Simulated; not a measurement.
**How far is this Sn3Pb2Se5 from the hull?**

Theory: DFT PBE, scalar-relativistic, plane waves, PAW. All cells share a 420 eV cutoff and Γ-centred k meshes spaced at most about 0.3 Å⁻¹ (2π included). No spin polarisation.

Formation energies are uncorrected and refer to the elements' standard structures at the same level. The references include grey tin.

Temperature and zero-point effects are left out. No dispersion correction is applied, so the spacing and binding between layers, chains or molecules are poorly described (SnSe Pnma). These runs have no spin–orbit coupling, which can matter for Pb. The reference form of Se is held partly by dispersion forces, which this level lacks.

The competitors are the elements and 7 reference phases of this chemical system (from databases or known types: PbSe, Sn3Pb, Sn3Se, SnPb, SnPb3, SnSe, SnSe2), relaxed at the same level; other known phases may be missing.

The candidate was reached from: Sn and Pb ordered on rock salt sites.

```
CELL_PARAMETERS angstrom
-2.16475 3.06406 10.83589
2.16475 -3.06406 10.83589
2.16475 3.06406 -10.83589
ATOMIC_POSITIONS crystal
Sn 0.90164 0.90164 0.00000
Sn 0.50000 0.50000 0.00000
Sn 0.09836 0.09836 0.00000
Pb 0.30014 0.30014 0.00000
Pb 0.69986 0.69986 0.00000
Se 0.80338 0.30338 0.50000
Se 0.40239 0.90239 0.50000
Se 0.00000 0.50000 0.50000
Se 0.59761 0.09761 0.50000
Se 0.19662 0.69662 0.50000
```

Question: Into what would it decompose?

Answer: Its formation energy is -0.482 eV/atom. The lowest competing mixture at this composition is this:

| phase | space group | source | share of atoms | ΔE_f (eV/atom) |
| --- | --- | --- | --- | --- |
| PbSe | Fm-3m (No. 225) | Materials Project | 0.4000 | -0.565 |
| SnSe | Pnma (No. 62) | COD | 0.6000 | -0.439 |

The mixture lies at -0.489 eV/atom, and the candidate lies 7 meV/atom above it. The candidate matches no cell in the subsets of the Crystallography Open Database and the Materials Project at hand. Such a margin is small enough for a metastable phase. Whether it is a true minimum wasn't tested by phonons.
